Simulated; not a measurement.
Level of theory: DFT PBE, scalar-relativistic, plane waves, PAW. Settings: cutoff 420 eV, Γ-centred meshes spaced at most about 0.3 Å⁻¹, and about 0.25 Å⁻¹ or finer for metals (2π included), Gaussian smearing. No spin polarisation.

These are static total energies at zero pressure.

Two forms of Na₄SrTe₃ were relaxed alike.

A.

```yaml
crystal:
  lattice:
    - [7.13870, 0.00000, 0.00000]
    - [0.00000, 7.13870, 0.00000]
    - [0.00000, 0.00000, 7.13870]
  atoms:
    - { symbol: Na, position: [0.67886, 0.67886, 0.32114] }
    - { symbol: Na, position: [0.67886, 0.32114, 0.67886] }
    - { symbol: Na, position: [0.32114, 0.67886, 0.67886] }
    - { symbol: Na, position: [0.32114, 0.32114, 0.32114] }
    - { symbol: Sr, position: [0.00000, 0.00000, 0.00000] }
    - { symbol: Te, position: [0.00000, 0.50000, 0.50000] }
    - { symbol: Te, position: [0.50000, 0.50000, 0.00000] }
    - { symbol: Te, position: [0.50000, 0.00000, 0.50000] }
```

B.

```yaml
crystal:
  lattice:
    - [6.75174, 0.00000, 0.00000]
    - [-3.37587, 5.84718, 0.00000]
    - [0.00000, 0.00000, 10.99703]
  atoms:
    - { symbol: Na, position: [0.00000, 0.00000, 0.64995] }
    - { symbol: Na, position: [0.00000, 0.00000, 0.35005] }
    - { symbol: Na, position: [0.33333, 0.66667, 0.22289] }
    - { symbol: Na, position: [0.66667, 0.33333, 0.77711] }
    - { symbol: Sr, position: [0.00000, 0.00000, 0.00000] }
    - { symbol: Te, position: [0.50000, 0.00000, 0.00000] }
    - { symbol: Te, position: [0.00000, 0.50000, 0.00000] }
    - { symbol: Te, position: [0.50000, 0.50000, 0.00000] }
```

Question: Which would you expect to be lower, and how large is the difference?

Answer: A is lower, by 143 meV/atom. A has space group P-43m (No. 215), 45.5 Å³/atom and no gap on its mesh; B has space group P-3m1 (No. 164), 54.3 Å³/atom and no gap. Counting Te atoms around Na and Sr (those within 1.25 times the shortest such distance or 1.15 times the sum of covalent radii, 1.27 where that leaves under three; the shortest distance is added where it exceeds 1.18 times the sum of covalent radii; a slash parts the counts of unlike sites), A has Na 3, Sr 12 from 5.0 Å and B has Na 3/6 from 5.1 Å, Sr 6. The denser one is the lower, and pressure would at first widen the difference. Both come from invented guesses.

Spin–orbit coupling, which can matter for Te, is left out. The zero gap of P-43m may come from the functional, which often closes small gaps. Cells relaxed within their symmetry can be saddle points.
